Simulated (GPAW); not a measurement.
NbW:

```
Nb W
1.0
     0.00000    2.67934    2.67934
     2.67934    0.00000    2.67934
     2.67934    2.67934    0.00000
Nb W
1 1
Direct
  0.00000 0.00000 0.00000
  0.50000 0.50000 0.50000
```

The cell was built by a generator and needn't be a form met in nature.

| Property | Result |
| --- | --- |
| Program | GPAW 26.7.0 |
| Task | relaxation of cell and atoms |
| Functional | TPSS |
| Potentials or basis | GPAW PAW data sets (gpaw-data 1.2.1) |
| Cutoff | 600 eV |
| Basis | pw |
| k mesh | 6 × 6 × 6 |
| Occupations | fermi-dirac, width 0.05 eV |
| Spin | no spin polarisation |

At the start: pressure -3.7 GPa; volume 19.23 Å³/atom.

Task: Where does the relaxation end?

Result: Over 3 steps the energy falls by 5.6 meV/atom and the volume is 18.79 Å³/atom (-2.3 %); space group Fm-3m (No. 225, to 0.05 Å).

Step by step:
```
step  energy change (eV)  largest force (eV/Å)  pressure (GPa)  volume (Å³)
   1              0.0000                0.0000           -3.73        38.47
   2             -0.0070                0.0000           -2.23        38.10
   3             -0.0112                0.0000            0.06        37.57
```

Final structure:
```
CELL_PARAMETERS angstrom
0.00000 2.65839 2.65839
2.65839 0.00000 2.65839
2.65839 2.65839 0.00000
ATOMIC_POSITIONS crystal
Nb 0.00000 0.00000 0.00000
W 0.50000 0.50000 0.50000
```

Caveat: the real-space grid changes only in steps as the cell moves; the PAW data sets were made with another functional, which shifts forces and pressure a little.

Cost: the TPSS cell relaxation behind this (2 atoms in its input) took 2.5 min of wall time on one thread of Arm Neoverse V2. The host was shared with other jobs, which can slow a run.
